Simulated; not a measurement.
## BaO in the NiAs-type structure, explained

Level of theory: DFT, PBEsol, scalar-relativistic, no spin polarisation; plane waves to 420 eV with PAW datasets, Γ-centred 10×10×6 mesh, 0.05 eV Gaussian smearing. The datasets are the program's generated set soft_2.

This is a trial structure: the heavier alkaline earths' oxides and chalcogenides take the rock-salt structure.

The relaxed structure (symmetry read at 0.01 Å). The structure is hexagonal, space group P6_3/mmc (No. 194). Conventional cell: a = 3.772 Å, b = 3.772 Å, c = 6.644 Å, α = 90.00°, β = 90.00°, γ = 120.00°. Around Ba (site symmetry -3m) lie 6 O at 2.74 Å. O (site symmetry -6m2) has 6 Ba at 2.74 Å as nearest neighbours. (Shells end 15 % past the nearest neighbour.)

**Question.** Should it be a metal or an insulator?

**Answer.** Formal charges Ba²⁺, O²⁻ balance and leave closed shells on every ion, so a band insulator is expected, and the gap is 2.21 eV.

**Question.** What fixes the bond lengths?

**Answer.** Shannon's ionic radii give a check on the bond lengths: Ba²⁺ with 6 neighbours 1.35 Å + O²⁻ 1.40 Å = 2.75 Å against a computed mean of 2.74 Å. Sums and bonds agree within 3 %, so ion sizes set the bond lengths.

**Question.** How stiff is it, in energy terms?

**Answer.** B0·V0 = 74.1 GPa × 20.47 Å³ = 9.47 eV/atom sets the scale: near the minimum ΔE ≈ ½ B0 V0 x², with x = V/V0 − 1, and a pressure of 0.7 GPa squeezes the volume by about 1 %. At the ends of the curve: x = −4.0 % predicts 7.6 meV/atom and the run gives 8.2; x = +4.0 % predicts 7.6 meV/atom and the run gives 7.1. The curve is steeper than the parabola on the compressed side and flatter on the expanded side: the bulk modulus rises with pressure.

**Question.** Which Debye temperature follows from the elastic moduli?

**Answer.** K = 74 GPa and G = 30 GPa (Hill). With a density of 6.219 g/cm³ (mean mass 76.7 u, 20.47 Å³/atom), K = 74.5 and G = 29.57 GPa from the unrounded constants, v_l = √((K + 4G/3)/ρ) = 4280 m/s and v_t = √(G/ρ) = 2180 m/s. The mean [(1/v_l³ + 2/v_t³)/3]^(−1/3) is 2440 m/s, and θ_D = (ħ/k_B)(6π²/V)^(1/3) v_m ≈ 270 K, with V the volume an atom.

All results together:

| Item | Value |
| --- | --- |
| Volume | 20.47 Å³/atom |
| Band gap | 2.21 eV |
| Smallest direct gap | 2.47 eV |
| Formation energy from the elements (0 K, uncorrected) | -2.48 eV/atom |
| Bulk modulus (Birch–Murnaghan) | 74 GPa |
| Pressure derivative B0′ | 4.4 |
| Shear modulus (Hill) | 30 GPa |
| Young's modulus | 78 GPa |
| Poisson's ratio | 0.32 |
| Elastically stable | yes |

Kohn–Sham gaps of semilocal functionals lie under measured ones, often by a third or more. Scalar-relativistic only: spin–orbit splittings of the heavy atoms' levels are missing.

Wall time of the runs with 4 atoms in the input, where recorded: PBEsol fixed-volume relaxation (4 runs), 12 to 13 s each; PBEsol single point, 14 s; PBEsol elastic-constant run, 86 s. They ran on 4 threads (processor not recorded). Each time covers all that its run computed. The program was a development build.
